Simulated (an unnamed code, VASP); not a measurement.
**One calculation of LiSe, two programs**

The input INCAR:

```
PREC = Accurate ; ENCUT = 520
EDIFF = 1E-6 ; ISMEAR = 0
SIGMA = 0.1 ; LREAL = False
LASPH = True ; NELM = 100
ALGO = Normal ; ISIF = 2
LWAVE = False ; LCHARG = False
LDIPOL = True ; IDIPOL = 3
DIPOL = 0.5 0.5 0.480 ; GGA = PE
IVDW = 12 ; IBRION = 2
NSW = 60 ; EDIFFG = -0.01
```

KPOINTS

```
regular mesh
0
Gamma
  12 12 1
```

File POSCAR:

```
LiSe
1.0
    3.4791539241      0.0000000000      0.0000000000
    0.0000000000      3.3134799277      0.0000000000
    0.0000000000      0.0000000000     31.2651311560
Li Se
2 2
Direct
    0.0000000000      0.0000000000      0.4797676979
    0.5000000000      0.5000000000      0.4797676979
    0.0000000000      0.5000000000      0.5394598444
    0.5000000000      0.0000000000      0.4200755514
```

Input for the unnamed code:

```yaml
crystal:
  lattice:
    - [3.4791539241, 0.0, 0.0]
    - [0.0, 3.3134799277, 0.0]
    - [0.0, 0.0, 31.265131156]
  atoms:
    - { symbol: Li, position: [0.0, 0.0, 0.4797676979] }
    - { symbol: Li, position: [0.5, 0.5, 0.4797676979] }
    - { symbol: Se, position: [0.0, 0.5, 0.5394598444] }
    - { symbol: Se, position: [0.5, 0.0, 0.4200755514] }
  periodic: [true, true, false]
basis:
  ecutwfc: 420
kpoints:
  mp_grid: { grid: [12, 12, 1] }
  band_path:
    path:
      - [0, 0, 0]
      - [0.5, 0, 0]
      - [0.5, 0.5, 0]
      - [0, 0.5, 0]
      - [0, 0, 0]
      - [0.5, 0.5, 0]
    npoints: 8
hamiltonian:
  xc: pbe
  dispersion: d3bj
scf:
  occupations: { method: gaussian, width: 0.1 }
output:
  forces: true
  stress: true
  eigenvalues: true
  write_density: true
  write_potential: true
  elf: true
  volumetric_format: npy
relax:
  adjacent_minimum: "off"
  f_tol: 0.01
  max_steps: 40
```

Change from the starting cell: strain along x +0.050, atoms relaxed.

Alike in both runs: task relaxation of the atoms; functional PBE; dispersion D3(BJ); k mesh 12 × 12 × 1; occupations gaussian, width 0.1 eV; no spin polarisation.

|  | VASP | unnamed code |
| --- | --- | --- |
| version | VASP 6.6.1 | unnamed code |
| potentials or method | VASP PAW PBE potentials, release 64 (Li_sv, Se) | scalar-relativistic, plane waves, PAW |
| plane-wave cutoff (eV) | 520 | 420 |
| valence electrons in the cell | 18 | 38 |

|  | VASP | unnamed code | unnamed code less VASP |
| --- | --- | --- | --- |
| gap on the k mesh at the Fermi level, each at its own relaxed structure (eV) | none | none | - |
| energy change over the relaxation (meV/atom) | -5 | -5 | -0.1 |

A gap of «none» marks a metal or a gap that the smearing closes. The two sets of potentials don't hold the same shells in valence. The unnamed code warned: «stress_scf_threshold_loose».

Run times:

|  | unnamed code | VASP |
| --- | --- | --- |
| wall time | 103 s | not given |
| run on | 1 thread | 1 core |
| processor | not recorded | Intel Xeon Platinum 8488C (Sapphire Rapids) |
| launch command | `dft run input.yaml --threads 1 --pin off --max-ram 3072MiB --backend cpu --events-out ev --progress --plain --runs-dir out` | `mpirun -np 1 vasp_std > vasp.out` |

Each time is that of a single run on a shared host, so it is rough. The unnamed code's time covers its whole relaxation, of 4 steps. The unnamed code was a development build.
